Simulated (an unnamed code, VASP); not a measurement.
**BeSe: VASP beside the unnamed code**

```
Be Se
1.0
     3.65157    0.00000    0.00000
    -1.82579    3.16236    0.00000
     0.00000    0.00000   28.00000
Be Se
1 1
Direct
  0.33333 0.66667 0.50001
  0.66667 0.33333 0.49999
```

The cell was built by a generator and needn't be a form met in nature.

Alike in both runs: functional PBE; dispersion D3(BJ); k mesh 9 × 9 × 1; occupations gaussian, width 0.02 eV; no spin polarisation.

The unnamed code relaxed the structure, and its values are those at the end. VASP's run is a single point on that final structure, the one shown.

```csv
,VASP,unnamed code
version,VASP 6.6.1,unnamed code
potentials or method,"VASP PAW PBE potentials, release 64 (Be, Se)","scalar-relativistic, plane waves, PAW"
plane-wave cutoff (eV),520,420
valence electrons in the cell,8,18
```

|  | VASP | unnamed code | unnamed code less VASP |
| --- | --- | --- | --- |
| gap on the k mesh at the Fermi level (eV) | 4.00 | 4.00 | -0.002 |
| least direct gap on the mesh (eV) | 4.00 | 4.00 | -0.003 |

With one functional, cell and mesh, what is left measures potentials, basis and numerics. The two sets of potentials don't hold the same shells in valence.

A hybrid or GW would open this gap; PBE tends to underestimate it.
